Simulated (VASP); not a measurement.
# KBr: density of states

KBr, Fm-3m (no. 225), 2 atoms in the cell. PBE; PAW potentials Br, K_sv (PBE set).

What the run is for: density of states.

## Input

INCAR.step1:
```
SYSTEM = KBr
  GGA = PE
  ISMEAR = 0
  SIGMA = 0.03
  LWAVE = .FALSE.
  LCHARG = .TRUE.
  NBANDS = 24
  PREC = Accurate
  LASPH = .TRUE.
  LREAL = .FALSE.
  ALGO = Normal
  EDIFF = 1E-6
  NELM = 120
  GGA_COMPAT = .FALSE.
  ENCUT = 520
  EFERMI = MIDGAP
```

INCAR.step2, as INCAR.step1 but for:
```
- ISMEAR = 0
- SIGMA = 0.03
- LCHARG = .TRUE.
+ ISMEAR = -5
+ LCHARG = .FALSE.
+ NEDOS = 4001
+ LORBIT = 11
+ EMIN = -16.5238
+ EMAX = 8.4762
+ ICHARG = 11
```

KPOINTS.step1:
```
k-points
0
Gamma
  6 6 6
```

KPOINTS.step2:
```
Automatic mesh
0
Gamma
  21 21 21
  0 0 0
```

POSCAR:
```
KBr
1.0
    0.0000000000      3.3000000000      3.3000000000
    3.3000000000      0.0000000000      3.3000000000
    3.3000000000      3.3000000000      0.0000000000
Br K
1 1
Direct
    0.5000000000      0.5000000000      0.5000000000
    0.0000000000      0.0000000000      0.0000000000
```

Commands (each step's output is kept before the next begins):
```
cat potpaw_PBE.64/Br/POTCAR potpaw_PBE.64/K_sv/POTCAR > POTCAR
cp INCAR.step1 INCAR
cp KPOINTS.step1 KPOINTS
mpirun -np 1 vasp_std > vasp.out
cp INCAR.step2 INCAR
cp KPOINTS.step2 KPOINTS
mpirun -np 1 vasp_std > vasp.out
```

## Result

- Gap on the mesh (eV): 4.434
- Fermi level (eV): 0.476

VASP 6.6.1 took 172 s on 1 core (AMD EPYC 9R45 (Zen 5)), a shared host.
